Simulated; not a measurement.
# Structures of BeRu$_{3}$: which is lowest?

Plane-wave DFT with scalar-relativistic PAW potentials, cutoff 420 eV, Γ-centred meshes chosen by cell and gap, Gaussian smearing with energies taken to zero width. Every cell was relaxed (cell and atoms) in a run of its own, within the symmetry of its start. Functional: PBE.

Relaxed structures (starts from databases or built by putting these elements on another compound's sites):
A. Fm-3m, 4 atoms in the computed cell, a = 5.905 Å; sites (symmetry × multiplicity) Be m-3m × 4, Ru -43m × 8 + m-3m × 4; start: built
B. P6_3/mmc, 8 atoms in the computed cell, a = 5.293 Å, c = 4.197 Å; sites (symmetry × multiplicity) Be -6m2 × 2, Ru mm2 × 6; start: built
C. Pm-3m, 4 atoms in the computed cell, a = 3.717 Å; sites (symmetry × multiplicity) Be m-3m × 1, Ru 4/mm.m × 3; start: built

Q: Rank them by energy. Could pressure change the order?

A:
```csv
structure,group,E − E(lowest) (meV/atom),V (Å³/atom),gap on mesh (eV)
B,P6_3/mmc,0.0,12.73,0.00
A,Fm-3m,129,12.87,0.00
C,Pm-3m,134,12.84,0.00
```

B is lowest, 129 meV/atom under A. The lowest is also the densest of these, so pressure wouldn't bring one of the others in at first order. Other structures may lie lower than all of these, and vibrations aren't counted.

Timing: 3 timed runs behind this (PBE cell relaxation; inputs of 4 to 8 atoms) took 32 s to 4.3 min of wall time each, on one thread of Arm Neoverse V1. Launch command: `dft run input.yaml --threads 1 --pin off --max-ram 2560MiB --backend cpu --events-out ev --progress --plain --runs-dir out`. The hosts were shared, so the times are rough. The program was a development build.
